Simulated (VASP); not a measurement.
# CdTe: transport in the constant relaxation-time approximation

CdTe, F-43m (no. 216), 2 atoms in the cell. PBE, Boltzmann transport, constant relaxation time; PAW potentials Te, Cd (PBE set).

Dense mesh (KPOINTS_ELPH): 41 × 41 × 41.

## Input

INCAR:
```
SYSTEM = CdTe
PREC = Accurate ; ENCUT = 440
EDIFF = 1E-8 ; LREAL = .False.
LASPH = .True. ; LWAVE = .False.
LCHARG = .False. ; ALGO = Normal
NELM = 100 ; ISMEAR = 0
SIGMA = 0.01 ; EFERMI = MIDGAP
GGA = PE ; ELPH_MODE = TRANSPORT
ELPH_SCATTERING_APPROX = CRTA ; TRANSPORT_RELAXATION_TIME = 1E-14
ELPH_ISMEAR = -24 ; ELPH_SELFEN_TEMPS = 100 200 300 400 500
ELPH_SELFEN_CARRIER_DEN = -5e19 -5e18 5e18 5e19 ; TRANSPORT_NEDOS = 5001
ELPH_FERMI_NEDOS = 5001 ; KPAR = 4
ELPH_NBANDS = 25
```

KPOINTS:
```
Automatic mesh
0
Gamma
  10 10 10
  0 0 0
```

KPOINTS_ELPH:
```
Automatic mesh
0
Gamma
  41 41 41
  0 0 0
```

POSCAR:
```
CdTe
1.0
    0.0000000000      3.2050000000      3.2050000000
    3.2050000000      0.0000000000      3.2050000000
    3.2050000000      3.2050000000      0.0000000000
Te Cd
1 1
Direct
    0.7500000000      0.7500000000      0.7500000000
    0.0000000000      0.0000000000      0.0000000000
```

Commands:
```
cat potpaw_PBE.64/Te/POTCAR potpaw_PBE.64/Cd/POTCAR > POTCAR
mpirun -np 4 vasp_std > vasp.out
```

## Result

- Electron mobility at 300 K (cm^2/(V s)): 199
- Hole mobility at 300 K (cm^2/(V s)): 35
- Electrons less holes for that mobility (10^18 cm^-3): 5.00
- Holes less electrons for that mobility (10^18 cm^-3): 5.00
- Seebeck coefficient under electron doping at 300 K (uV/K): -75
- Seebeck coefficient under hole doping at 300 K (uV/K): 407

Transport by carrier density, chemical potential or approximation:

| approximation | T (K) | electrons less holes (cm^-3) | conductivity (S/m) | mobility (cm^2/(V s)) | Seebeck (uV/K) |
|---|---|---|---|---|---|
| CRTA | 300 | -5.00e+19 | 2.73e+04 | 34.1 | 216.2 |
| CRTA | 300 | -5.00e+18 | 2.79e+03 | 34.8 | 406.5 |
| CRTA | 300 | 5.00e+18 | 1.59e+04 | 199 | -74.7 |
| CRTA | 300 | 5.00e+19 | 8.97e+04 | 112 | -24.9 |

Limits: Conductivity, mobility and heat conductivity scale with the typed relaxation time, here the same at all temperatures, so the change of scattering with temperature is missing; runs without spin-orbit coupling miss its shifts and splittings of the bands, which are large with heavy elements; mobilities and Seebeck coefficients hold at a net 5e+18 electrons or 5e+18 holes per cm3, the lowest densities typed.

VASP 6.6.1 took 344 s on 4 cores (Intel Xeon Platinum 8259CL @ 2.50GHz (Skylake/Cascade Lake)), a shared host.
